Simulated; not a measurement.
The calculation used DFT PBE, scalar-relativistic, plane waves, PAW. All cells share a 420 eV cutoff and Γ-centred k meshes spaced at most about 0.3 Å⁻¹ (2π included). No spin polarisation.

All energies are static (0 K, no zero-point motion).

Question: Which of these relaxed structures of ScGa2N3 is the lowest in energy?
A.

```
Sc Ga N
1.0
    -1.56367    1.56367    6.39912
     1.56367   -1.56367    6.39912
     1.56367    1.56367   -6.39912
Sc Ga N
1 2 3
Direct
  0.00000 0.00000 0.00000
  0.66925 0.66925 0.00000
  0.33075 0.33075 0.00000
  0.82783 0.82783 0.00000
  0.50000 0.50000 0.00000
  0.17217 0.17217 0.00000
```

B.

```
Sc Ga N
1.0
    -1.65011    1.65011    6.99614
     1.65011   -1.65011    6.99614
     1.65011    1.65011   -6.99614
Sc Ga N
1 2 3
Direct
  0.50000 0.50000 0.00000
  0.82940 0.82940 0.00000
  0.17060 0.17060 0.00000
  0.40928 0.90928 0.50000
  0.09072 0.59072 0.50000
  0.75000 0.25000 0.50000
```

Answer: B. The other, A, lies 187 meV/atom higher. Forms: B I-4m2; A I4/mmm. Counting N atoms around Ga and Sc (those within 1.25 times the shortest such distance or 1.15 times the sum of covalent radii): B has Sc 4, Ga 4; A has Sc 6, Ga 6. Both come from invented guesses. Shaken at random and relaxed again, B came back.

Cells without such a test can be saddle points. Some types were kept out of the candidates beforehand, so the set may lack a known form.
